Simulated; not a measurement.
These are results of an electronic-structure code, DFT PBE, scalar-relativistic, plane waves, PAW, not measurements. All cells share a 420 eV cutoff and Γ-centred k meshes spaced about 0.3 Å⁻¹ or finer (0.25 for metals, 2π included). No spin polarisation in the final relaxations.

All energies are static (0 K, no zero-point motion). All come from trial cells, and lower structures may exist.

Question: These unrelaxed guesses for BeH₂ are each relaxed within their symmetry. Order them by the energy at which they end, lowest first.
1.

```
Be H
1.0
     3.79738    0.00000    0.00000
     0.00000    3.79738    0.00000
     0.00000    0.00000    2.55417
Be H
2 4
Cartesian
  0.0000 0.0000 0.0000
  1.8987 1.8987 1.2771
  1.1606 1.1606 0.0000
  0.7381 3.0592 1.2771
  2.6368 2.6368 0.0000
  3.0592 0.7381 1.2771
```

2.

```
Be H
1.0
     1.49339    0.86221    3.08754
    -1.49339    0.86221    3.08754
     0.00000   -1.72442    3.08754
Be H
1 2
Direct
  0.50000 0.50000 0.50000
  0.84949 0.84949 0.84949
  0.15051 0.15051 0.15051
```

3.

```
Be H
1.0
     3.71778    0.00000    0.00000
     0.00000    3.71778    0.00000
     0.00000    0.00000    3.15946
Be H
2 4
Direct
  0.50000 0.50000 0.25000
  0.50000 0.50000 0.75000
  0.84867 0.84867 0.00000
  0.15133 0.15133 0.00000
  0.15133 0.84867 0.50000
  0.84867 0.15133 0.50000
```

Answer: 3 (ends in P4_2/mcm, 0 meV/atom), 2 (ends in R-3m, 68 meV/atom), 1 (ends in P4_2/mnm, rutile type, 120 meV/atom).

Weakly bound directions are ill-defined at this level, which has no dispersion term (P4_2/mcm, R-3m), and this can change margins and order among such cells. With hydrogen, zero-point motion can shift such differences by 10 meV/atom or more. With atoms moved at random, R-3m came back. The P4_2/mcm cell has imaginary phonons, to 40i cm⁻¹. Without a clear test, and held by symmetry: P4_2/mnm. The part of the Crystallography Open Database at hand lists BeH2 in space group No. 72, which no cell shown has. Some structure types and database cells were kept out of the candidates from the start, so a known form may be missing.

Timing: 6 of the runs behind this (PBE cell relaxation; inputs of 3 to 6 atoms) needed 1.3 to 6.8 s of wall time each (median 3.2 s), on one thread of Intel Xeon 6975P-C (Granite Rapids). Launch command: `dft run input.yaml --threads 1 --pin off --max-ram 2560MiB --backend cpu --events-out ev --progress --plain --runs-dir out`. The hosts were shared with other jobs. The program was a development build.
